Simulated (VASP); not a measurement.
A VASP 6.6.1 single-point calculation on SiO₂

INCAR

```
GGA = PS
ISMEAR = -1
ISIF = 2
SIGMA = 0.02
ENCUT = 520
LASPH = .TRUE.
LCHARG = .FALSE.
NBANDS = 15
NELM = 63
IBRION = -1
PREC = Accurate
LREAL = .FALSE.
EDIFF = 0.0001
LWAVE = .FALSE.
NSW = 0
```

KPOINTS

```
KPOINTS created by Atomic Simulation Environment
0
Gamma
8 8 8
0 0 0
```

POSCAR

```
Si O
 1.0000000000000000
    -0.0369000000000000    2.2582000000000000    2.1472000000000002
     2.2566000000000002   -0.0870000000000000    2.1972999999999998
     2.2166000000000001    2.2684000000000002   -0.0471000000000000
 Si  O
   1   2
Cartesian
  0.0198625300000000  2.2477902600000004  2.1573131500000002
  1.1332707900000001  1.1060745800000000  1.1036285099999998
  3.3771571600000003  3.3361155800000000  3.1968123400000001
```

The recommended PBE PAW datasets give the neutral cell 16 valence electrons.

Command

```
mpirun -np 1 vasp_std
```

OSZICAR

```
N       E                     dE             d eps       ncg     rms          rms(c)
DAV:   1     0.473578791605E+02    0.47358E+02   -0.87607E+03  8230   0.101E+03
DAV:   2    -0.217593305979E+02   -0.69117E+02   -0.62566E+02 10336   0.218E+02
DAV:   3    -0.237100545138E+02   -0.19507E+01   -0.19455E+01  9592   0.345E+01
DAV:   4    -0.237165910375E+02   -0.65365E-02   -0.65362E-02  9788   0.236E+00
DAV:   5    -0.237166231230E+02   -0.32086E-04   -0.32085E-04  9713   0.159E-01    0.108E+01
DAV:   6    -0.212197253389E+02    0.24969E+01   -0.46202E+00  8318   0.201E+01    0.430E+00
DAV:   7    -0.211985848261E+02    0.21141E-01   -0.24514E-01 10299   0.406E+00    0.176E+00
DAV:   8    -0.211845512849E+02    0.14034E-01   -0.15267E-02  8451   0.129E+00    0.468E-01
DAV:   9    -0.211840709898E+02    0.48030E-03   -0.17743E-03  9361   0.424E-01    0.167E-01
DAV:  10    -0.211842020269E+02   -0.13104E-03   -0.31064E-04  8773   0.139E-01    0.230E-02
DAV:  11    -0.211841996904E+02    0.23366E-05   -0.96518E-06  5342   0.357E-02
   1 F= -.21184200E+02 E0= -.21184200E+02  d E =-.184131E-12
```

Standard output (part)

```
POSCAR found type information on POSCAR SiO
 POSCAR found :  2 types and       3 ions
 LDA part: xc-table for (Slater+PW92), standard interpolation
 POSCAR, INCAR and KPOINTS ok, starting setup
 WAVECAR not read
 entering main loop
```

From OUTCAR

```
k-points           NKPTS =    260   k-points in BZ     NKDIM =    260   number of bands    NBANDS=     15

   NELECT =      16.0000    total number of electrons

   dimension x,y,z NGX =    24 NGY =   24 NGZ =   24
   dimension x,y,z NGXF=    48 NGYF=   48 NGZF=   48

  energy-cutoff  :      520.00
  volume of cell :       22.83
      direct lattice vectors                 reciprocal lattice vectors
    -0.036900000  2.258200000  2.147200000    -0.218166871  0.218016327  0.232686835
     2.256600000 -0.087000000  2.197300000     0.218027220 -0.208419431  0.222940556
     2.216600000  2.268400000 -0.047100000     0.225547874  0.215809839 -0.223090100

 k-points in reciprocal lattice and weights: KPOINTS created by Atomic Simulation Env
   0.00000000  0.00000000  0.00000000       0.002
   0.12500000  0.00000000 -0.00000000       0.004
   0.25000000  0.00000000 -0.00000000       0.004
   0.37500000  0.00000000 -0.00000000       0.004
   0.50000000  0.00000000 -0.00000000       0.002
  -0.00000000  0.12500000  0.00000000       0.004
   0.12500000  0.12500000  0.00000000       0.004
   0.25000000  0.12500000 -0.00000000       0.004
   ...

 E-fermi :  10.7029

 k-point     1 :       0.0000    0.0000    0.0000
  band No.  band energies     occupation
      1     -13.3540      2.00000
      2      -6.1248      2.00000
      3       3.6176      2.00000
      4       3.8198      2.00000
      5       4.1088      2.00000
      6       6.8606      2.00000
      7       7.5016      2.00000
      8       8.2779      2.00000
      9      12.2259      0.00000
     10      15.0391      0.00000
     11      15.7408      0.00000
     12      16.4745      0.00000
     13      21.5780      0.00000
     14      22.6840      0.00000
     15      24.5397      0.00000

 k-point     2 :       0.1250    0.0000   -0.0000
  band No.  band energies     occupation
      1     -13.1200      2.00000
      2      -6.4339      2.00000
      3       3.5893      2.00000
      4       3.7011      2.00000
      5       4.0630      2.00000
      6       6.3509      2.00000
      7       7.1355      2.00000
      8       7.8603      2.00000
      9      13.2327      0.00000
     10      15.4393      0.00000
     11      16.0271      0.00000
     12      16.7107      0.00000
     13      22.1122      0.00000
     14      23.0989      0.00000
     15      25.3903      0.00000

 k-point     3 :       0.2500    0.0000   -0.0000
  band No.  band energies     occupation
      1     -12.4368      2.00000
      2      -7.3073      2.00000
      3       3.0706      2.00000
      4       3.8320      2.00000
      5       4.0572      2.00000
      6       5.4599      2.00000
      7       6.3958      2.00000
      8       6.9953      2.00000
      9      14.8398      0.00000
     10      16.5441      0.00000
     11      17.0425      0.00000
     12      17.8415      0.00000
     13      23.2566      0.00000
     14      23.7973      0.00000
     15      26.6853      0.00000

 ...

  Total        1.1966261     -2.3844189      5.4701442     -0.3572187     -0.6431475      0.0832870
  in kB       83.9858334   -167.3516986    383.9249677    -25.0715807    -45.1396486      5.8455429
  external PRESSURE =     100.1863675 kB  Pullay stress =       0.0000000 kB

 POSITION                                       TOTAL-FORCE (eV/Angst)
 -----------------------------------------------------------------------------------
      0.01986      2.24779      2.15731        -0.108378      0.024440     -0.032549
      1.13327      1.10607      1.10363         0.218934      0.098634     -0.950937
      3.37716      3.33612      3.19681        -0.110555     -0.123074      0.983486
 -----------------------------------------------------------------------------------
    total drift:                               -0.000205      0.000114     -0.000178

  FREE ENERGIE OF THE ION-ELECTRON SYSTEM (eV)
  ---------------------------------------------------
  free  energy   TOTEN  =       -21.1841996904 eV

  energy  without entropy=      -21.1841996904  energy(sigma->0) =      -21.18419969
```

It converged. Results: gap between bands v and c on the k mesh 1.17 eV; least direct gap on the k mesh 1.17 eV; pressure 10.0 GPa; largest force 1.00 eV/Å. Band v is the last that the valence electrons fill when counted band by band, and c is the next.

On sound settings PBEsol gives a gap of 1.17 eV on its mesh and a pressure of 10.1 GPa for the intended cell.

The run took about 19 s on one core of a shared host (Intel Xeon 6975P-C) and held 0.19 GiB at most.
